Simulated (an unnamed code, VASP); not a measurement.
**One calculation of Hf, two programs**

INCAR

```
PREC = Accurate ; ENCUT = 600
EDIFF = 1E-6 ; ISMEAR = 0
SIGMA = 0.1 ; LREAL = F
LASPH = T ; NELM = 60
ALGO = Fast ; ISIF = 3
LWAVE = F ; LCHARG = F
GGA = PE ; IBRION = 2
NSW = 90 ; EDIFFG = -0.04
```

File KPOINTS:

```
Automatic mesh
0
Gamma
  8 8 6
```

File POSCAR:

```
Hf
1.0
    2.2950110800      0.0000000000      0.0000000000
    0.0000000000      2.2950110800      0.0000000000
    0.0000000000      0.0000000000      2.9390226300
Hf
1
Direct
    0.5000000000      0.5000000000      0.5000000000
```

Input for the unnamed code:

```yaml
crystal:
  lattice:
    - [2.29501108, 0.0, 0.0]
    - [0.0, 2.29501108, 0.0]
    - [0.0, 0.0, 2.93902263]
  atoms:
    - { symbol: Hf, position: [0.5, 0.5, 0.5] }
basis:
  ecutwfc: 420
kpoints:
  mp_grid: { grid: [8, 8, 6] }
hamiltonian:
  xc: pbe
scf:
  occupations: { method: gaussian, width: 0.1 }
  lower_state_search: "off"
output:
  forces: true
  stress: true
  eigenvalues: true
relax:
  adjacent_minimum: "off"
  f_tol: 0.04
  max_steps: 70
  cell: { stress_tol: 0.4 }
```

Alike in both runs: task relaxation of cell and atoms; functional PBE; k mesh 8 × 8 × 6; occupations gaussian, width 0.1 eV; no spin polarisation.

|  | VASP | unnamed code |
| --- | --- | --- |
| version | VASP 6.6.1 | unnamed code |
| potentials or method | VASP PAW PBE potentials, release 64 (Hf_pv) | scalar-relativistic, plane waves, PAW |
| plane-wave cutoff (eV) | 600 | 420 |
| valence electrons in the cell | 10 | 26 |

```tsv
	VASP	unnamed code	unnamed code less VASP
gap on the k mesh at the Fermi level, each at its own relaxed structure (eV)	none	none	-
relaxed volume (Å³/atom)	24.70	24.82	+0.121
relaxed cell length with the largest relative difference (Å)	2.924	2.930	+0.0059
energy change over the relaxation (meV/atom)	-2661	-2723	-62.4
```

A gap of «none» marks a metal or a gap that the smearing closes. The two sets of potentials don't hold the same shells in valence.

Caveats: the volume moved by over 15 % (VASP). The runs have no spin-orbit coupling, so splittings on Hf are missing.

Cost of the runs:

|  | unnamed code | VASP |
| --- | --- | --- |
| wall time | 8.3 s | not given |
| run on | 1 thread | 1 core |
| processor | AMD EPYC 9R45 (Zen 5) | Intel Xeon Platinum 8488C (Sapphire Rapids) |
| launch command | `dft run input.yaml --threads 1 --pin off --max-ram 2048MiB --backend cpu --events-out ev --progress --plain --runs-dir out` | `mpirun -np 1 vasp_std > vasp.out` |

Each time is that of a single run on a host shared with other jobs, which can slow it. The unnamed code's time covers its whole relaxation, of 15 steps. The unnamed code was a development build.
